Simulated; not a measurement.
MnO2, a known structure type with other elements, at an estimated volume

```yaml
crystal:
  lattice:
    - [4.52425, 0.00000, 0.00000]
    - [0.00000, 4.52425, 0.00000]
    - [0.00000, 0.00000, 2.97402]
  atoms:
    - { symbol: Mn, position: [0.00000, 0.00000, 0.00000] }
    - { symbol: Mn, position: [0.50000, 0.50000, 0.50000] }
    - { symbol: O, position: [0.30400, 0.30400, 0.00000] }
    - { symbol: O, position: [0.69600, 0.69600, 0.00000] }
    - { symbol: O, position: [0.80400, 0.19600, 0.50000] }
    - { symbol: O, position: [0.19600, 0.80400, 0.50000] }
```

Level: PBE, with U_eff = 2.44 eV on Mn d (all-electron-ortho-atomic projectors), spin-orbit coupling; 420 eV; 4×4×6 Γ-centred mesh; fermi-dirac occupations (width 0.1 eV); the program, fixed geometry.

The state carries no moments; the state need not be the lowest.

(1) Where is the largest force?

(2) Is the cell too large or too small?

(3) Which element gives electrons and which takes them?

(4) Metal or insulator?

Origin: a known structure type with other elements, at an estimated volume, so it need not be a known compound. Caveats: the state breaks the symmetry of the cell; started without moments under time reversal, so no moment could form; the k mesh is coarse if the cell is a metal; atoms or cell far from equilibrium.

## Answers

(1) The largest is on O3 (and as large on other atoms): 0.30 eV/Å, components (0.21, 0.21, 0.00). It makes 180° with the line to a nearest neighbour, Mn1 at 1.95 Å, pointing away from it.

(2) The pressure is -20.5 GPa (compression positive), so with the atoms held at these fractions the cell would first shrink. The principal stresses -23.7, -19.8, -18.0 GPa differ, so its shape would change too.

(3) Bader charges in e: Mn +1.80, O -0.90. In the mean Mn gives up most and O takes most.

(4) It is a metal, with about 4.5 states/eV a cell as the mean within 0.25 eV of the Fermi level, mostly Mn d (71 %) and O p (27 %).

Time and hardware: the run behind this (6 atoms in its input) needed 2.4 min of wall time on 2 threads (processor not recorded). The program was a development build.
